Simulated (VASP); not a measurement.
# From an unnamed-code input to VASP: TlBr (strained rocksalt)

Unnamed-code input

```yaml
crystal:
  lattice:
    - [0.0449326942, 3.3407207577, 3.3407207577]
    - [3.3407207577, 0.0449326942, 3.3407207577]
    - [3.3856534519, 3.3856534519, 0.0]
  atoms:
    - { symbol: Tl, position: [0.0, 0.0, 0.0] }
    - { symbol: Br, position: [0.5, 0.5, 0.5] }
kpoints:
  mp_grid: { grid: [6, 6, 6] }
  band_path:
    path:
      - [0.0, 0.0, 0.0]
      - [0.5, 0.0, 0.5]
      - [0.625, 0.25, 0.625]
      - [0.375, 0.375, 0.75]
      - [0.5, 0.5, 0.5]
      - [0.5, 0.25, 0.75]
      - [0.0, 0.0, 0.5]
      - [0.0, 0.5, 0.0]
    npoints: 1
hamiltonian:
  xc: pbe
scf:
  occupations: { method: fermi_dirac, width: 0.02 }
  n_extra_bands: 4
output:
  forces: true
  stress: true
  eigenvalues: true
```

**Question.** Which VASP files do the same job?

**Answer.** 

INCAR

```
LASPH = .TRUE.
LREAL = .FALSE.
GGA = PE
ENCUT = 520
ISIF = 2
EDIFF = 1E-7
NSW = 0
NELM = 120
LWAVE = .FALSE.
SIGMA = 0.02
NBANDS = 17
PREC = Accurate
IBRION = -1
LCHARG = .FALSE.
ISMEAR = -1
```

KPOINTS

```
KPOINTS created by Atomic Simulation Environment
0
Gamma
6 6 6
0 0 0
```

KPOINTS_OPT

```
special points
8
Reciprocal
0.0000000000 0.0000000000 0.0000000000 1
0.5000000000 0.0000000000 0.5000000000 1
0.6250000000 0.2500000000 0.6250000000 1
0.3750000000 0.3750000000 0.7500000000 1
0.5000000000 0.5000000000 0.5000000000 1
0.5000000000 0.2500000000 0.7500000000 1
0.0000000000 0.0000000000 0.5000000000 1
0.0000000000 0.5000000000 0.0000000000 1
```

POSCAR

```
Tl Br
 1.0000000000000000
     0.0449326942000000    3.3407207577000002    3.3407207577000002
     3.3407207577000002    0.0449326942000000    3.3407207577000002
     3.3856534519000001    3.3856534519000001    0.0000000000000000
 Tl  Br
   1   1
Cartesian
  0.0000000000000000  0.0000000000000000  0.0000000000000000
  3.3856534519000001  3.3856534519000001  3.3407207577000002
```

VASP ran with the recommended PBE PAW datasets (20 valence electrons in the cell). Other inputs would serve too.

|  | unnamed code | VASP |
| --- | --- | --- |
| gap between bands v and c | 2.11 eV | 2.12 eV |
| least direct gap | 2.16 eV | 2.17 eV |
| pressure | 0.7 GPa | 0.7 GPa |

Datasets and cutoffs are each program's own. VASP's cell holds 20 valence electrons and the unnamed code's 20. The unnamed code's stress includes a Pulay correction; VASP's doesn't.

The PBE single point behind this (2 atoms in its input) took 68 s (wall time) on one MPI rank of Intel Xeon Platinum 8488C. The command was `mpirun -np 1 vasp_std`. The host was shared with other jobs.
